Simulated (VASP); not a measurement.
Set up this calculation in VASP 6.6.1, as the native input.

* Task: single point
* Functional: PBEsol
* Potentials or basis: VASP PAW PBE potentials, release 64 (Sc_sv)
* Cutoff: 520 eV
* k mesh: 16 × 16 × 3
* Occupations: methfessel-paxton, width 0.1 eV
* Spin: no spin polarisation
* Dipole correction: no
* Further INCAR settings: ALGO = Normal; EDIFF = 1e-06; NBANDS = 78

The structure of Sc (an interface model) lies in POSCAR:

```
Sc                                      
1.0
    3.2731408400      0.0000000000      0.0000000000
   -1.6365704200      2.8346231400      0.0000000000
    0.0000000000      0.0000000000     30.8085542745
  Sc            
    12
Direct
     0.0000000000000000    0.0000000000000000    0.0005802818434222
     0.3333330000000032    0.6666669999999968    0.0840251124514653
     0.0000000000000000    0.0000000000000000    0.1659748875485347
     0.3333330000000032    0.6666669999999968    0.2494197181565778
     0.6666669999999968    0.3333330000000032    0.3339136118434243
     0.0000000000000000    0.0000000000000000    0.4173584524514611
     0.6666669999999968    0.3333330000000032    0.4993082175485368
     0.0000000000000000    0.0000000000000000    0.5827530481565800
     0.3333330000000032    0.6666669999999968    0.6672469518434200
     0.6666669999999968    0.3333330000000032    0.7506917824514632
     0.3333330000000032    0.6666669999999968    0.8326415475485389
     0.6666669999999968    0.3333330000000032    0.9160863881565758
```

The cell was built by a generator and needn't be a form met in nature.

The input as run:

INCAR

```
SYSTEM = Sc
PREC = Accurate
ENCUT = 520
EDIFF = 1E-6
ISMEAR = 1
SIGMA = 0.1
LREAL = .False.
LASPH = .True.
NELM = 60
ALGO = Normal
ISIF = 2
LWAVE = .False.
LCHARG = .False.
GGA = PS
NBANDS = 78
KPAR = 4
```

KPOINTS

```
regular mesh
0
Gamma
  16 16 3
  0 0 0
```

Potentials or basis: VASP PAW PBE potentials, release 64 (Sc_sv).

Launch:

```bash
$ cat potpaw_PBE.64/Sc_sv/POTCAR > POTCAR
$ mpirun -np 4 vasp_std > vasp.out
```

It gave:

```
Pressure               : -0.6 GPa
Largest force          : 0.009 eV/Å
Band gap on the k mesh : none (metal or under the smearing width)
```

Caveat: the PAW data sets were made with another functional, which shifts forces and pressure a little.

It took 9.8 min on 4 MPI ranks on Intel(R) Xeon(R) Platinum 8488C (Sapphire Rapids), with other jobs on the host, peak memory 1.1 GiB a rank.
